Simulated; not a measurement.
# CsCl-type YTe

Computed with an electronic-structure code (plane waves, PAW, 500 eV cutoff): r²SCAN, scalar-relativistic, no spin polarisation, Γ-centred 10×10×10 mesh, 0.05 eV Gaussian smearing. The datasets are the program's generated set soft_2.

```
Y Te
1.0
     3.78600    0.00000    0.00000
     0.00000    3.78600    0.00000
     0.00000    0.00000    3.78600
Y Te
1 1
Direct
  0.00000 0.00000 0.00000
  0.50000 0.50000 0.50000
```

The start was a prototype's sites filled with these elements. The Crystallography Open Database lists the compound in space group Fm-3m (rock salt), so this is a trial structure.

The run above is the reference. The same cell was run again with other input settings; several of them aren't fit for production, so the rows show the settings' effect and aren't properties of the material.

```tsv
keys changed	outcome	ΔE (meV/atom)	P (GPa)	gap on the mesh (eV)	cell moment (μB)	largest force component (eV/Å)	SCF iterations	rough core-seconds	new warnings
none (reference)	converged	0.0	0.0	metal	–	0.000	–	–	–
scf.occupations.method: "gaussian" → "fermi_dirac"; scf.occupations.width: 0.05 → 0.2	converged	-11.6	0.2	metal	–	0.000	8	10	–
scf.mixing.algorithm: "msr1"; scf.mixing.beta: 0.7; kpoints.mp_grid.grid: [10, 10, 10] → [5, 5, 5]	converged	10.3	0.1	metal	–	0.000	7	2.1	–
basis.ecutrho_ratio: 4 → 8; hamiltonian.xc: "r2scan" → "revpbe"	converged	–	1.3	metal	–	0.000	6	5	–
kpoints.mp_grid.shift: [0.5, 0.5, 0.5]	converged	-3.1	-0.2	metal	–	0.000	7	4	–
scf.lower_state_search: "standard"; scf.mixing.preconditioner: "ldos"	converged	0.0	0.0	metal	–	0.000	7	7	–
scf.lower_state_search: "standard"	converged	0.0	0.0	metal	–	0.000	8	7	–
```

ΔE is the energy with the smearing extrapolated to zero. It is left out where the change alters the Hamiltonian or the spin treatment. The varied runs start from atomic densities (corrected by the program's trained start where that serves), with the default search for lower states unless a row changes it.

(1) What happens with these changes: scf.initial_density.chi_scale: 0.1; hamiltonian.pseudopotentials: {"kind": "nc", "accuracy": "standard"}?

Answer:

(1) outcome converged, P (GPa) -2.1, gap on the mesh (eV) metal, largest force component (eV/Å) 0.000, SCF iterations 7, rough core-seconds 6, new warnings cutoff below recommended; pbe made norm conserving files.

Other pseudopotential files need their own cutoff; where it is too low, pressure and moments show the cutoff and not the files.

2 further runs (cut off, refused for memory, with changed atoms or starts, or in doubt) are left out.

Of the reference: For elements this heavy, spin–orbit coupling would shift levels and gaps; it isn't included here. The cell is a metal with an odd number of electrons, and spin polarisation wasn't tried.

Hardware for the timed runs behind this: 2 threads of Arm Neoverse V2. The hosts were shared, and the program was a development build.
